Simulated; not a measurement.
The system is MnSi.

```xyz
2
Lattice="0.0000 2.5272 2.5272 2.5272 0.0000 2.5272 2.5272 2.5272 0.0000" Properties=species:S:1:pos:R:3 pbc="T T T"
Mn    0.0000    0.0000    0.0000
Si    1.2636    1.2636    1.2636
```

The cell was built by a generator and needn't be a form met in nature.

```yaml
Program: an electronic-structure code
Task: relaxation of cell and atoms
Functional: HSEsol
Potentials_or_basis: built-in PAW
Cutoff: "420 eV (not typed: the program's choice for these potentials)"
k_mesh: 5 × 5 × 5
Occupations: fermi-dirac, width 0.05 eV
Spin: collinear spin, ferromagnetic start
Starting_moments: "[4.0, 0.0] μB"
```

At the start: volume 16.14 Å³/atom.

Question: How do energy, volume and symmetry change on relaxing?

Answer: It ends after 9 steps and the volume is 22.21 Å³/atom (+37.6 %); space group F-43m (No. 216, to 0.05 Å); moment 3.00 μB per cell.

Step by step:
```tsv
step	energy change (eV)	largest force (eV/Å)	volume (Å³)
1	0.0000	0.0000	32.28
2	-0.5921	0.0000	36.95
3	-0.8165	0.0000	41.84
4	-0.8337	0.0000	43.58
5	-0.8340	0.0000	43.91
6	-0.8506	0.0000	43.91
7	-0.8513	0.0000	44.35
8	-0.8513	0.0000	44.42
9	-0.8515	0.0000	44.42
```

Final structure:
```
Mn Si
1.0
     0.00000    2.81094    2.81094
     2.81094    0.00000    2.81094
     2.81094    2.81094    0.00000
Mn Si
1 1
Direct
  0.00000 0.00000 0.00000
  0.25000 0.25000 0.25000
```

Caveat: the k mesh is coarse (spacing up to 0.43 Å⁻¹), so the values aren't converged, least of all with exact exchange; the magnetic or orbital state may not be the lowest; the volume moved by over 15 %; the plane-wave basis is chosen anew once the cell has moved, so the energies of steps on either side of that aren't comparable; the PAW data sets come from PBE, with cores solved anew for the run's functional, which leaves a small shift of forces and pressure.

Time and hardware: the HSEsol cell relaxation behind this (2 atoms in its input) took 93 s on one NVIDIA H100 GPU, with 2 threads of AMD EPYC 7R13 (Zen 3). The host was shared, and the program was a development build.
